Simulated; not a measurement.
Cu Kα1 powder pattern (kinematic, no thermal factors).
```tsv
2θ (°)	relative intensity
11.10	25
22.31	6
31.59	7
33.58	100
33.73	31
39.02	33
46.89	5
56.26	29
56.46	30
57.54	2
61.28	2
67.14	12
67.23	22
67.41	11
70.59	6
70.94	2
76.18	1
83.81	8
```

The pattern is computed from a structure relaxed with DFT PBE, scalar-relativistic, plane waves, PAW. No spin polarisation. Its elements are Mg, O, Zn.

**Question.** Give the structure.

**Answer.** MgZn₂O₃.
Space group P3m1 (No. 156). a = 3.268 Å, b = 3.268 Å, c = 7.964 Å, α = 90.00°, β = 90.00°, γ = 120.00°
| atom | site | symmetry | x | y | z |
| --- | --- | --- | --- | --- | --- |
| Mg | 1b | 3m. | 0.3333 | 0.6667 | 0.3304 |
| Zn | 1a | 3m. | 0.0000 | 0.0000 | 0.0019 |
| Zn | 1c | 3m. | 0.6667 | 0.3333 | 0.6666 |
| O | 1a | 3m. | 0.0000 | 0.0000 | 0.2527 |
| O | 1c | 3m. | 0.6667 | 0.3333 | 0.9175 |
| O | 1b | 3m. | 0.3333 | 0.6667 | 0.5809 |

A pattern alone doesn't exclude other cells with like lines; this is the one computed.

It was reached by relaxing an invented guess, and it needn't be the stable form of this composition.

Wall times with 6 atoms in the input, where recorded: PBE cell relaxation, 8.9 s; PBE single point, 33 s. They ran on 4 threads of Arm Neoverse V2. Each time covers all that its run computed. The hosts were shared, so the times are rough. The program was a development build.
